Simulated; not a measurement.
Theory: DFT PBE, scalar-relativistic, plane waves, PAW. Cutoff 420 eV, Γ-centred meshes of about 0.25 Å⁻¹ or finer for metals and 0.3 Å⁻¹ for insulators (2π included), Gaussian smearing. No spin polarisation.

These are static total energies at zero pressure.

Compare these two cells of Nb2SiO2, each relaxed at this level.

A.

```
Nb Si O
1.0
    -1.72569    1.72569    5.37133
     1.72569   -1.72569    5.37133
     1.72569    1.72569   -5.37133
Nb Si O
2 1 2
Direct
  0.36627 0.36627 0.00000
  0.63374 0.63374 0.00000
  0.00000 0.00000 0.00000
  0.75000 0.25000 0.50000
  0.25000 0.75000 0.50000
```

B.

```
Nb Si O
1.0
     3.01539    0.00000    0.00000
    -1.50769    2.61140    0.00000
     0.00000    0.00000   19.23202
Nb Si O
4 2 4
Direct
  0.66667 0.33333 0.35661
  0.33333 0.66667 0.64340
  0.66667 0.33333 0.14339
  0.33333 0.66667 0.85660
  0.33333 0.66667 0.25000
  0.66667 0.33333 0.75000
  0.33333 0.66667 0.41605
  0.66667 0.33333 0.58395
  0.33333 0.66667 0.08395
  0.66667 0.33333 0.91605
```

Question: Which would you expect to be lower, and how large is the difference?

Answer: A is lower, by 19 meV/atom. A has space group I4/mmm (No. 139), 12.8 Å³/atom and no gap on its mesh; B has space group P6_3/mmc (No. 194), 15.1 Å³/atom and no gap. The shortest distance is 2.13 Å (Nb–O) in A and 2.08 Å (Nb–O) in B. In A, around Nb lie 4 O at 2.13 Å, 4 Si at 2.83 Å and 1 Nb at 2.87 Å; around Si lie 8 Nb at 2.83 Å and 8 O at 3.19 Å; O is surrounded by 4 Nb at 2.13 Å, 4 O at 2.44 Å and 4 Si at 3.19 Å. In B, Nb is surrounded by 3 O at 2.08 Å, 3 Si at 2.69 Å and 6 Nb at 3.02 Å; around Si lie 6 Nb at 2.69 Å, 6 Si at 3.02 Å and 2 O at 3.19 Å; O has 3 Nb at 2.08 Å, 6 O at 3.02 Å and 1 Si at 3.19 Å. Both come from trial cells of a structure search.

For metals, differences of a few meV/atom aren't resolved. No dispersion correction is applied, so the spacing and binding between layers, chains or molecules are poorly described (P6_3/mmc), and this can change margins and order among such cells. With atoms moved at random, A came back. B had no clear such test and can be a saddle point.

Wall times, where recorded: PBE cell relaxation (2 runs, 5 to 10 atoms), 28 to 52 s each on one thread; PBE phonon run, 2.3 min on 3 threads. They ran on Intel Xeon Platinum 8488C (Sapphire Rapids). Launch command of the longest: `dft run input.yaml --threads 3 --pin off --max-ram 7680MiB --backend cpu --events-out ev --progress --plain --runs-dir out`. Each time covers all that its run computed. The hosts were shared with other jobs. The program was a development build.
